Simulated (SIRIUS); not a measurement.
Here is a SIRIUS 7.10.0 calculation.

The input sirius.json:

```json
{
  "control": {
    "processing_unit": "cpu",
    "verbosity": 2,
    "num_bands_to_print": 15,
    "print_forces": true,
    "print_stress": true
  },
  "parameters": {
    "electronic_structure_method": "pseudopotential",
    "xc_functionals": ["XC_GGA_X_PBE", "XC_GGA_C_PBE"],
    "gk_cutoff": 6.4,
    "pw_cutoff": 20.0,
    "ngridk": [8, 8, 8],
    "shiftk": [0, 0, 0],
    "smearing": "fermi_dirac",
    "smearing_width": 0.0018374661,
    "num_bands": 15,
    "num_mag_dims": 0,
    "num_dft_iter": 100,
    "energy_tol": 1e-08,
    "density_tol": 1e-06
  },
  "iterative_solver": {
    "type": "davidson",
    "min_tolerance": 1e-09,
    "tolerance_scale": [0.1, 0.25]
  },
  "mixer": {
    "type": "anderson",
    "beta": 0.7,
    "max_history": 8
  },
  "settings": {
    "tol_ne": 1e-10
  },
  "unit_cell": {
    "lattice_vectors": [
      [1.0, 0.0, 0.0],
      [-0.499998509638, 0.86602541365, 0.0],
      [0.0, 0.0, 0.909931473163]
    ],
    "lattice_vectors_scale": 6.3398232782,
    "atom_coordinate_units": "lattice",
    "atom_types": ["Y", "N"],
    "atom_files": {
      "Y": "Y.json",
      "N": "N.json"
    },
    "atoms": {
      "Y": [
        [0.66667, 0.33333, 0.0]
      ],
      "N": [
        [0.33333, 0.66667, 0.5]
      ]
    }
  }
}
```

Potentials or basis: GBRV 1.5 PBE (ultrasoft).

Command:

```bash
$ upf_to_json y_pbe_v1.4.uspp.F.UPF
$ upf_to_json n_pbe_v1.2.uspp.F.UPF
$ OMP_NUM_THREADS=1 sirius.scf --input=sirius.json --output=out.json --task=0
```

Problem. Predict the band gap on the k mesh.

Solution. 0.11 eV.

Problem. Estimate the pressure.

Solution. -0.1 GPa.

A k mesh can miss the band edges. Expect the measured gap to be larger: semilocal functionals such as PBE lack the derivative discontinuity.

The PBE single point behind this (2 atoms in its input) took 56 s of wall time on one thread of Arm Neoverse V1. The host was shared with other jobs, which can slow a run.
